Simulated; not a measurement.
## Energy ranking of NaHF2 structures

These are results of DFT PBE, scalar-relativistic, plane waves, PAW, not measurements. All cells share a 420 eV cutoff and Γ-centred k meshes spaced at most about 0.3 Å⁻¹ (2π included). No spin polarisation.

Energies over the elements count from the elements' standard structures at the same level (F₂, H₂ as molecules), with no fitted energy shifts.

Temperature and zero-point effects are left out. The comparison covers the computed candidates alone. Kohn–Sham gaps at this level usually fall short of measured ones. With hydrogen, zero-point motion can shift formation energies by some tens of meV/atom.

Invented guesses and database cells were relaxed alike, and ends that match in structure were merged. ΔE counts from the first row. Coordination counts F or H atoms around Na (for each partner element, those within 1.25 times its shortest distance or 1.15 times the sum of covalent radii, where it is the nearest in units of that sum or under 1.3; a plus sign parts groups by distance over the sum of covalent radii). The ends were matched against large subsets of the Crystallography Open Database and the Materials Project, so a missing match doesn't prove that a structure is unreported.

| # | reached from | type and space group | atoms | Å³/atom | coordination | ΔE (meV/atom) | gap on mesh (eV) | in databases |
| --- | --- | --- | --- | --- | --- | --- | --- | --- |
| 1 | a cell as deposited in COD | R-3m (No. 166) | 4 | 12.5 | Na 6 | 0 | 6.81 | COD |
| 2 | a relaxed cell, shaken at random and relaxed again | C2/c (No. 15) | 8 | 12.2 | Na 6 | 43 | 6.56 | no match |
| 3 | BaLi2Si type (Pmmn), changed on relaxing | Immm (No. 71) | 4 | 12.3 | Na 4 | 47 | 6.42 | no match |
| 4 | K2AgBi type (C222_1), changed on relaxing | Cmcm (No. 63) | 8 | 12.5 | Na 4 | 72 | 6.26 | no match |
| 5 | HoNiC2 type (Amm2) | Amm2 (No. 38) | 4 | 12.3 | Na 4+4 | 79 | 6.22 | no match |
| 6 | AgAsO2 type (C2), changed on relaxing | C2/m (No. 12) | 8 | 12.0 | Na 5 | 118 | 6.01 | no match |

The lowest: Space group R-3m (No. 166), trigonal, a = 3.532 Å, c = 13.873 Å. Around Na lie 6 F at 2.35 Å; H has 2 F at 1.15 Å; F is surrounded by 1 H at 1.15 Å, 1 F at 2.29 Å and 3 Na at 2.35 Å. Its energy over the elements is −2.250 eV/atom. It is a structure that the Crystallography Open Database (COD) lists.

```
Na H F
1.0
     1.76609    1.01965    4.62427
    -1.76609    1.01965    4.62427
     0.00000   -2.03930    4.62427
Na H F
1 1 2
Direct
  0.50000 0.50000 0.50000
  0.00000 0.00000 0.00000
  0.08267 0.08267 0.08267
  0.91733 0.91733 0.91733
```

The second: Space group C2/c (No. 15), monoclinic, a = 4.981 Å, b = 6.372 Å, c = 6.193 Å, β = 96.8°. Na has 6 F at 2.33–2.48 Å and 2 H at 2.67 Å; H has 2 F at 1.15 Å and 2 Na at 2.67 Å; F has 1 H at 1.15 Å, 1 F at 2.29 Å and 3 Na at 2.33–2.48 Å. Counting F or H atoms around Na, the first and the second both have Na 6. Cells relaxed within their symmetry can be saddle points.

```xyz
8
Lattice="2.4903 -3.1859 0.0000 2.4903 3.1859 0.0000 -0.7328 0.0000 6.1494" Properties=species:S:1:pos:R:3 pbc="T T T"
Na    2.3071   -1.0072    1.5374
Na    1.9407    1.0072    4.6121
H     0.0000    0.0000    0.0000
H    -0.3664    0.0000    3.0747
F     3.9057    0.1968    0.3434
F     0.7085    0.1968    2.7313
F     0.3422   -0.1968    5.8061
F     3.5393   -0.1968    3.4181
```

Some structure types and database cells were kept out of the candidates from the start, so a known form may be missing.
